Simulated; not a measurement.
All numbers below come from an electronic-structure code, DFT PBE, scalar-relativistic, plane waves, PAW. Cutoff 420 eV, Γ-centred meshes of about 0.25 Å⁻¹ or finer for metals and 0.3 Å⁻¹ for insulators (2π included), Gaussian smearing. No spin polarisation.

A search over trial structures of B₂As₃ gave this relaxed cell.

```xyz
10
Lattice="3.4268 0.0000 0.0000 -1.7134 2.9677 0.0000 0.0000 0.0000 15.3230" Properties=species:S:1:pos:R:3 pbc="T T T"
B     1.7134    0.9892   12.4000
B     0.0000    0.0000    9.6355
B     0.0000    1.9785    2.9229
B     0.0000    0.0000    5.6875
As    1.7134    0.9892   14.5611
As    0.0000    0.0000   11.7409
As    0.0000    1.9785    8.9557
As    0.0000    1.9785    0.7618
As    0.0000    0.0000    3.5820
As    1.7134    0.9892    6.3672
```

Wave vectors count in units of this cell's reciprocal vectors.

**Question.** Does it survive phonon and random-displacement tests?

**Answer.** No. The phonons at Γ go imaginary, to 40i cm⁻¹ at q = (0.00, 0.00, 0.00). (Phonon run: 12×12×2 k mesh, Gaussian smearing of 0.10 eV.) With atoms moved at random and symmetry off, it falls by 48 meV/atom into P-1 (No. 2). Conventional cell: a = 3.460 Å, b = 3.465 Å, c = 14.968 Å, α = 89.6°, β = 89.7°, γ = 60.1°. Around B on its first site lie 4 As at 2.12–2.16 Å; around B on its second site lie 4 As at 2.10 Å; As on its first site has 1 B at 2.16 Å, 2 As at 2.45–2.46 Å and 1 As at 2.67 Å; As on its second site has 4 B at 2.10–2.12 Å; 1 more site not described.

```cif
data_structure
_symmetry_space_group_name_H-M 'P-1'
_symmetry_Int_Tables_number 2
_cell_length_a 3.4604
_cell_length_b 3.4648
_cell_length_c 14.9677
_cell_angle_alpha 89.581
_cell_angle_beta 89.681
_cell_angle_gamma 60.056
_cell_volume 155.50
loop_
_atom_site_label
_atom_site_type_symbol
_atom_site_symmetry_multiplicity
_atom_site_Wyckoff_symbol
_atom_site_fract_x
_atom_site_fract_y
_atom_site_fract_z
_atom_site_occupancy
B1 B 2 i 0.17165 0.65934 0.81645 1
B2 B 2 i 0.84253 0.32647 0.62997 1
As1 As 2 i 0.31788 0.36531 0.94850 1
As2 As 2 i 0.83880 0.32681 0.77009 1
As3 As 2 i 0.51003 0.99382 0.58655 1
```

Weakly bound directions are ill-defined at this level, which has no dispersion term. Phonons of metals hang on the k mesh and the smearing.

Wall times, where recorded: PBE cell relaxation (2 runs, 10 atoms), 81 s to 2.5 min each on 1 to 4 threads; PBE phonon run, 7.2 min on 3 threads. They ran on Arm Neoverse V2. Launch command of the longest: `dft run input.yaml --threads 3 --pin off --max-ram 7680MiB --backend cpu --events-out ev --progress --plain --runs-dir out`. This isn't a like-for-like benchmark. The hosts were shared, so the times are rough. The program was a development build.
